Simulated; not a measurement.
Method: DFT PBE, scalar-relativistic, plane waves, PAW. Cutoff 420 eV, Γ-centred meshes of about 0.25 Å⁻¹ or finer for metals and 0.3 Å⁻¹ for insulators (2π included), Gaussian smearing. No spin polarisation.

All energies are static (0 K, no zero-point motion).

Two relaxed structures of Nb₅N:

A.

```cif
data_structure
_symmetry_space_group_name_H-M 'P4/nmm:1'
_symmetry_Int_Tables_number 129
_cell_length_a 3.2252
_cell_length_b 3.2252
_cell_length_c 18.1061
_cell_angle_alpha 90.000
_cell_angle_beta 90.000
_cell_angle_gamma 90.000
_cell_volume 188.34
loop_
_atom_site_label
_atom_site_type_symbol
_atom_site_symmetry_multiplicity
_atom_site_Wyckoff_symbol
_atom_site_fract_x
_atom_site_fract_y
_atom_site_fract_z
_atom_site_occupancy
Nb1 Nb 2 c 0.00000 0.50000 0.17427 1
Nb2 Nb 2 c 0.00000 0.50000 0.93310 1
Nb3 Nb 2 c 0.00000 0.50000 0.73475 1
Nb4 Nb 2 c 0.00000 0.50000 0.35811 1
Nb5 Nb 2 c 0.00000 0.50000 0.54633 1
N1 N 2 c 0.00000 0.50000 0.05457 1
```

B.

```cif
data_structure
_symmetry_space_group_name_H-M 'I4/m'
_symmetry_Int_Tables_number 87
_cell_length_a 6.5402
_cell_length_b 6.5402
_cell_length_c 4.5555
_cell_angle_alpha 90.000
_cell_angle_beta 90.000
_cell_angle_gamma 90.000
_cell_volume 194.86
loop_
_atom_site_label
_atom_site_type_symbol
_atom_site_symmetry_multiplicity
_atom_site_Wyckoff_symbol
_atom_site_fract_x
_atom_site_fract_y
_atom_site_fract_z
_atom_site_occupancy
Nb1 Nb 2 a 0.00000 0.00000 0.00000 1
Nb2 Nb 8 h 0.11149 0.30449 0.50000 1
N1 N 2 b 0.00000 0.00000 0.50000 1
```

**Question.** Which form is favoured at zero pressure, and by what margin per atom?

**Answer.** A is lower, by 41 meV/atom. A has space group P4/nmm (No. 129), 15.7 Å³/atom and no gap on its mesh; B has space group I4/m (No. 87), 16.2 Å³/atom and no gap. Counting Nb atoms around N (those within 1.25 times the shortest such distance or 1.15 times the sum of covalent radii), A and B both have N 6. The denser one is the lower, and pressure would at first widen the difference. Both come from trial cells of a structure search, whose lowest cell (I4/mmm, 16.0 Å³/atom) lies 46 meV/atom below the lower of the two.

Cells relaxed within their symmetry can be saddle points. Some structure types and database cells were kept out of the candidates from the start, so a known form may be missing.

The preference for A by 41 meV/atom probably originates in the metal framework rather than in the first shell of nitrogen, since N has 6 Nb neighbours in both cells. In A the nitrogen is gathered into a rocksalt-like double layer, and the niobium between these layers keeps a slightly strained bcc stacking. In B the NbN octahedra share apices in chains along c, and the niobium forms a distorted fcc-type packing. A d band filled to near the middle favours bcc in elemental niobium, so B pays for a less suitable metal lattice throughout, whereas A confines the distortion to the nitride layers, where Nb–N bonding compensates for it.

The ordering holds between these two cells only: the I4/mmm cell, 46 meV/atom below A, rules out A as the ground state. The layering in A also suggests a tendency to separate into nitrogen-poor metal and a richer nitride, but without the energies of those phases the stability of Nb₅N against decomposition remains open.

Run times: 3 of the runs behind this (PBE cell relaxation; inputs of 6 to 12 atoms) needed 90 s to 4.6 min of wall time each, on one thread of Arm Neoverse V1. Launch command: `dft run input.yaml --threads 1 --pin off --max-ram 2560MiB --backend cpu --events-out ev --progress --plain --runs-dir out`. The hosts were shared, and the program was a development build.
